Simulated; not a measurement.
**Zr started on a Ti site in cubic perovskite BaTiO3, 40 atoms, charge 0**

Level of theory: DFT, r2SCAN, PAW, plane waves.

Input file:

```yaml
crystal:
  lattice:
    - [7.940420, 0.000000, 0.000000]
    - [0.000000, 7.940420, 0.000000]
    - [0.000000, 0.000000, 7.940420]
  atoms:
    - { symbol: Ba, position: [0.996429, 0.996230, 0.998641] }
    - { symbol: Ba, position: [0.996559, 0.996646, 0.502594] }
    - { symbol: Ba, position: [0.996989, 0.502183, 0.998313] }
    - { symbol: Ba, position: [0.996858, 0.501697, 0.503077] }
    - { symbol: Ba, position: [0.501417, 0.996619, 0.998081] }
    - { symbol: Ba, position: [0.501871, 0.997069, 0.503044] }
    - { symbol: Ba, position: [0.500900, 0.501696, 0.997670] }
    - { symbol: Ba, position: [0.501833, 0.501162, 0.503547] }
    - { symbol: Zr, position: [0.249213, 0.249921, 0.249854] }
    - { symbol: Ti, position: [0.240662, 0.242289, 0.749931] }
    - { symbol: Ti, position: [0.258726, 0.749870, 0.256928] }
    - { symbol: Ti, position: [0.245297, 0.743402, 0.755933] }
    - { symbol: Ti, position: [0.749229, 0.257429, 0.242170] }
    - { symbol: Ti, position: [0.742115, 0.243862, 0.743554] }
    - { symbol: Ti, position: [0.757297, 0.756131, 0.255287] }
    - { symbol: Ti, position: [0.745619, 0.744139, 0.755117] }
    - { symbol: O, position: [0.253308, 0.251777, 0.991935] }
    - { symbol: O, position: [0.252932, 0.251783, 0.509964] }
    - { symbol: O, position: [0.248841, 0.750412, 0.995111] }
    - { symbol: O, position: [0.248847, 0.750393, 0.497719] }
    - { symbol: O, position: [0.751724, 0.250478, 0.003220] }
    - { symbol: O, position: [0.751867, 0.250432, 0.506004] }
    - { symbol: O, position: [0.748432, 0.749555, 0.996547] }
    - { symbol: O, position: [0.748468, 0.749453, 0.498274] }
    - { symbol: O, position: [0.990355, 0.246494, 0.253787] }
    - { symbol: O, position: [0.003567, 0.251744, 0.752709] }
    - { symbol: O, position: [0.993172, 0.747679, 0.248323] }
    - { symbol: O, position: [0.000968, 0.751824, 0.748693] }
    - { symbol: O, position: [0.508460, 0.246617, 0.253699] }
    - { symbol: O, position: [0.506300, 0.251741, 0.752526] }
    - { symbol: O, position: [0.495885, 0.747591, 0.248412] }
    - { symbol: O, position: [0.502722, 0.751745, 0.748561] }
    - { symbol: O, position: [0.246144, 0.990125, 0.248590] }
    - { symbol: O, position: [0.251477, 0.002702, 0.749906] }
    - { symbol: O, position: [0.245975, 0.508204, 0.248685] }
    - { symbol: O, position: [0.251477, 0.505417, 0.749841] }
    - { symbol: O, position: [0.747382, 0.994248, 0.249668] }
    - { symbol: O, position: [0.751856, 0.002231, 0.750846] }
    - { symbol: O, position: [0.747483, 0.497105, 0.249672] }
    - { symbol: O, position: [0.751748, 0.503986, 0.750767] }
  symmetry: { detect: false }
kpoints:
  mp_grid: { grid: [1, 1, 1], shift: [0.25, 0.25, 0.25] }
hamiltonian:
  xc: r2scan
scf:
  occupations: { method: fermi_dirac, width: 0.01 }
output:
  forces: true
  eigenvalues: true
  populations: true
  eigenstates: { kpoints: [[0.25, 0.25, 0.25]], e_range: [-6.0, 6.0], localisation: true }
```

Started with:

```sh
dft run in.yaml --threads 8 --pin off --max-ram 13300MiB --runs-dir r --events-out ev --progress --plain
```

Output (machine lines and repeated set-up lines are left out; […] marks rows cut from tables):

```
Pseudopotentials: kind: paw
Functional definition: r2SCAN
  parameter k0 = 0.174
  parameter k1 = 0.065
  parameter a1 = 4.9479
  exchange = r2scan_x(k0 = k0, k1 = k1, a1 = a1)
  correlation = r2scan_c
Crystal: 40 atoms, lattice volume = 500.646 Å³
Basis set: ecut = 500 eV, 12797 PW (Γ), exchange–correlation on 240×240×240 points (64 copies of the dense FFT grid, shifted against one another)
Bands: 200, of which v1, the nominal top of the filled ones, is band 160 counted from 1 (159 counted from 0)
Symmetry: 1 space group operations
k-points: 1
Non-local potential: Ba, projectors of the file, l = 0: 3, l = 1: 2, l = 2: 2, l = 3: 2
Non-local potential: Zr, projectors of the file, l = 0: 3, l = 1: 2, l = 2: 2, l = 3: 2
Non-local potential: Ti, projectors of the file, l = 0: 3, l = 1: 2, l = 2: 3, l = 3: 1
Non-local potential: O, projectors of the file, l = 0: 2, l = 1: 2, l = 2: 1
PAW form: soft (Blöchl's): semilocal exchange-correlation on the pseudo side does not see the compensation charge
PAW frozen core: Ba, regenerated for the run's functional (the file was generated under x = pbe(κ = 0.804, μ = 0.2195149727645171), c = pbe(β = 0.06672455060314922))
PAW frozen core: Zr, regenerated for the run's functional (the file was generated under x = pbe(κ = 0.804, μ = 0.2195149727645171), c = pbe(β = 0.06672455060314922))
PAW frozen core: Ti, regenerated for the run's functional (the file was generated under x = pbe(κ = 0.804, μ = 0.2195149727645171), c = pbe(β = 0.06672455060314922))
PAW frozen core: O, regenerated for the run's functional (the file was generated under x = pbe(κ = 0.804, μ = 0.2195149727645171), c = pbe(β = 0.06672455060314922))
PAW one-centre angular grid: Ba, 302 points (default); XC on 160 Gauss nodes
PAW one-centre angular grid: Zr, 590 points (default); XC on 160 Gauss nodes
PAW one-centre angular grid: Ti, 590 points (default); XC on 160 Gauss nodes
PAW one-centre angular grid: O, 302 points (default); XC on 160 Gauss nodes
Initial density: superposition of atomic densities (neutral atoms: chi_scale 0, normalization atom), corrected by the library's trained network
Initial wavefunctions: pseudopotential atomic-orbital guess
Functional: x = r2scan, c = r2scan; τ floored in thin density (d = 2e-4 eV/Å³)
SCF iter   1: F=—  HF=-83160.592296 eV  |F-HF|=—  |Δ(HF+E_count)|=         —  Δρ=1.97e-2  dr2=2.38e0  dr2_τ=2.07e0  ethr=1.77e-3  ⟨swp⟩=6.0  Hψ=834  notcnv=0  defer=3
preconditioner: auto → Resta (q_TF=auto, 2.532 Å⁻¹)  ε∞=4.8  [insulator: Δε(μ)=3.678 eV  Ē_g=13.800 eV  σ=0.010 eV  W_gap=1.00  n_scr=146 (ndim 8)  ℏωp=26.9 eV  f_vac=0.000  D(μ)=0.00/eV (n_scr^D=0)  ε∞_Penn≈4.8]
SCF iter   2: F=—  HF=-83161.595911 eV  |F-HF|=—  |Δ(HF+E_count)|=    1.00e0  Δρ=9.51e-3  dr2=2.64e-1  dr2_τ=1.18e-1  ethr=7.45e-4  ⟨swp⟩=3.0  Hψ=394  notcnv=0  defer=34
SCF iter   3: F=—  HF=-83161.564359 eV  |F-HF|=—  |Δ(HF+E_count)|=   3.16e-2  Δρ=3.63e-3  dr2=4.41e-2  dr2_τ=3.55e-3  ethr=8.25e-5  ⟨swp⟩=3.0  Hψ=285  notcnv=0  defer=34
SCF iter   4: F=—  HF=-83161.558841 eV  |F-HF|=—  |Δ(HF+E_count)|=   5.52e-3  Δρ=1.55e-3  dr2=8.78e-3  dr2_τ=1.43e-3  ethr=1.38e-5  ⟨swp⟩=2.0  Hψ=293  notcnv=0  defer=34
SCF iter   5: F=—  HF=-83161.557563 eV  |F-HF|=—  |Δ(HF+E_count)|=   1.28e-3  Δρ=4.62e-4  dr2=8.83e-4  dr2_τ=1.08e-4  ethr=2.74e-6  ⟨swp⟩=2.0  Hψ=244  notcnv=0  defer=34
SCF iter   6: F=—  HF=-83161.557507 eV  |F-HF|=—  |Δ(HF+E_count)|=   5.65e-5  Δρ=1.45e-4  dr2=1.06e-4  dr2_τ=1.47e-5  ethr=2.76e-7  ⟨swp⟩=2.0  Hψ=289  notcnv=0  defer=34
SCF iter   7: F=—  HF=-83161.557555 eV  |F-HF|=—  |Δ(HF+E_count)|=   4.84e-5  Δρ=7.41e-5  dr2=2.73e-5  dr2_τ=2.24e-6  ethr=3.31e-8  ⟨swp⟩=2.0  Hψ=238  notcnv=0  defer=34
SCF iter   8: F=—  HF=-83161.557178 eV  |F-HF|=—  |Δ(HF+E_count)|=   3.78e-4  Δρ=2.06e-5  dr2=1.65e-6  dr2_τ=2.60e-7  ethr=8.54e-9  ⟨swp⟩=2.0  Hψ=299  notcnv=0  defer=34
SCF iter   9: F=—  HF=-83161.557178 eV  |F-HF|=—  |Δ(HF+E_count)|=   6.40e-7  Δρ=9.05e-6  dr2=4.23e-7  dr2_τ=3.30e-8  ethr=5.15e-10  ⟨swp⟩=2.0  Hψ=319  notcnv=0  defer=34
SCF iter  10: F=-83161.557178 eV  HF=-83161.557178 eV  |F-HF|=4.31e-8  |Δ(HF+E_count)|=   3.19e-8  Δρ=2.96e-6  dr2=5.34e-8  dr2_τ=4.26e-9  ethr=3.13e-11  ⟨swp⟩=10.0  Hψ=1115  notcnv=0
SCF 1 converged in 10 iterations: F = -83161.557178 eV  dr2 = 5.34e-8
  greatest PAW one-centre occupation: 1.000 electrons in one spin orbital (limit 2), on the Ti atom at site 9 (counted from 0), in its partial waves of l = 1
NSCF: frozen V_eff on 1 k-points
SCF converged after 10 iterations
Free energy (F): -83161.557178 eV
Harris-Foulkes:  -83161.557178 eV  (|F-HF|=4.31e-8)
Internal energy: -83161.557178 eV  (E = F + TS)
E sigma→0 (E₀):  -83161.557178 eV
Fermi energy:    11.934744 eV
--- Per-component energies (eV) ---
  E_band       = -1134.175214
  E_kinetic    = 7897.761821
  E_local      = -16292.183227  (includes V_loc(G=0)·N_el)
  E_nonlocal   = 1672.248605
  E_hartree    = 6349.269491
  E_xc         = -3878.012776
  E_vxc        = -4929.295237  (∫ρ·V_xc dr)
  E_paw        = -56201.758917  (= ΣΔE_a)
  E_vpaw       = -2478.405803  (= ΣTr[D̂ρ^β])
  E_aug_tail   = 0.025653  (compensation charges beyond the density's cutoff)
  E_vtau       = 297.135847  (kinetic-family band-sum trace: ∫τ·v_τ [+ j·A + Jᵃ·Aᵃ] dr)
  E_ewald      = -22706.765631
  E_core_change = -2.142196  (= ΣΔE_core)
  E_smearing   = -0.000000  (= −TS)
  E_closure    = 0.000000  (closes the sum)
  Σ components = -83161.557178   (vs F -83161.557178, Δ=0.00e0)
--- Forces (eV/Å), atoms counted from 1 ---
  atom   1  Ba     0.02141860     0.02060026     0.00819699
  atom   2  Ba     0.01754160     0.01683330    -0.00594042
  atom   3  Ba     0.01571905    -0.01525802     0.01361123
  atom   4  Ba     0.01387802    -0.01099617    -0.01444117
  atom   5  Ba    -0.00701051     0.01801847     0.01170603
  atom   6  Ba    -0.01014828     0.01190931    -0.01191638
  atom   7  Ba    -0.00441952    -0.01334861     0.01557156
  atom   8  Ba    -0.00848899    -0.00486320    -0.01909873
  atom   9  Zr     0.00151539    -0.01194044     0.02344197
  atom  10  Ti     0.02867309     0.00497294     0.03183679
  atom  11  Ti    -0.02937320    -0.01536517    -0.01546212
  atom  12  Ti     0.02508304    -0.00420487    -0.00263589
  atom  13  Ti     0.00554753    -0.00939345     0.01586754
  atom  14  Ti     0.01009376     0.01671466     0.00803285
  atom  15  Ti    -0.01844064    -0.00442644    -0.02583293
  atom  16  Ti     0.00781736     0.00615105    -0.01285460
  atom  17  O     -0.02737971    -0.00730663    -0.05395824
  atom  18  O     -0.01775400    -0.00705255     0.03892572
  atom  19  O      0.00410053     0.00208616    -0.01802225
  atom  20  O      0.00909196     0.00382534    -0.00156306
  atom  21  O     -0.01860295    -0.00787163     0.00785064
  atom  22  O     -0.02205692    -0.01002639     0.02298049
  atom  23  O      0.00530716    -0.00617912    -0.01266719
  atom  24  O      0.00844876    -0.00335555    -0.00586062
  atom  25  O     -0.04341211     0.01870451    -0.02491157
  atom  26  O      0.00635206    -0.01241470    -0.01989244
  atom  27  O     -0.02210477     0.01163081     0.02375221
  atom  28  O      0.00020613    -0.01165542     0.01453846
  atom  29  O      0.04897804     0.01226016    -0.01741315
  atom  30  O      0.01833211    -0.01260721    -0.02061833
  atom  31  O     -0.00712403     0.00950069     0.02102588
  atom  32  O      0.00639216    -0.01022096     0.01670624
  atom  33  O      0.01930066    -0.03957290     0.00448684
  atom  34  O     -0.01897022     0.00852211    -0.01231594
  atom  35  O      0.01627206     0.04803958     0.00330762
  atom  36  O     -0.01841116     0.02278353    -0.00852400
  atom  37  O      0.00851261    -0.02497530     0.01433493
  atom  38  O     -0.01713990     0.00298077    -0.00326888
  atom  39  O      0.00594297    -0.01000371     0.01046668
  atom  40  O     -0.01362217     0.01743053     0.00063125
  max |Σ_I F_I| component: 7.43e-5 eV/Å
--- Band table (eV) ---
  k-point 0: bands = ["-48.0584", "-47.9809", "-47.9485", "-47.9344", "-47.8764", "-47.8744", "-47.8640", "-37.9786", "-23.2811", "-23.2759", "-23.2724", "-23.2018", "-23.1966", "-23.1864", "-23.1824", "-23.1710", "-23.1687", "-23.1620", "-23.1613", "-23.1525", "-23.1196", "-23.1189", "-23.1090", "-23.0992", "-23.0934", "-23.0885", "-23.0880", "-23.0859", "-23.0806", "-15.7245", "-15.7231", "-15.7 …
--- Löwdin populations: 40 sites ---
  site symbol       q [e]
     0     Ba      8.2056
     1     Ba      8.2062
     2     Ba      8.2047
     3     Ba      8.2060
     4     Ba      8.2059
     5     Ba      8.2062
     6     Ba      8.2048
     7     Ba      8.2059
     8     Zr     10.7591
     9     Ti     10.7071
    10     Ti     10.7059
    11     Ti     10.7129
    12     Ti     10.7048
    13     Ti     10.7192
    14     Ti     10.7176
    15     Ti     10.7170
    16      O      6.8897
    17      O      6.8894
    18      O      6.9159
    19      O      6.9188
    20      O      6.9126
    21      O      6.9143
    22      O      6.9234
    23      O      6.9291
    24      O      6.8890
    25      O      6.9084
    26      O      6.9074
    27      O      6.9292
    28      O      6.8887
    29      O      6.9078
    30      O      6.9081
    31      O      6.9274
    32      O      6.8893
    33      O      6.9159
    34      O      6.8892
    35      O      6.9126
    36      O      6.9154
    37      O      6.9267
    38      O      6.9146
    39      O      6.9208
  spilling = 0.008648 (of n_electrons = 320.000000)
```

Absolute energies hang on the potentials; compare differences alone.

The atoms are those of an earlier PBEsol relaxation. One k point and one spin start were run, so the state needn't be the lowest, and an added charge can sit in a band of the host.

Time: 7.1 s of wall time on a shared host.

Hardware: 8 threads of Intel Xeon 6975P-C. The machine was shared with other jobs. The program was a development build.
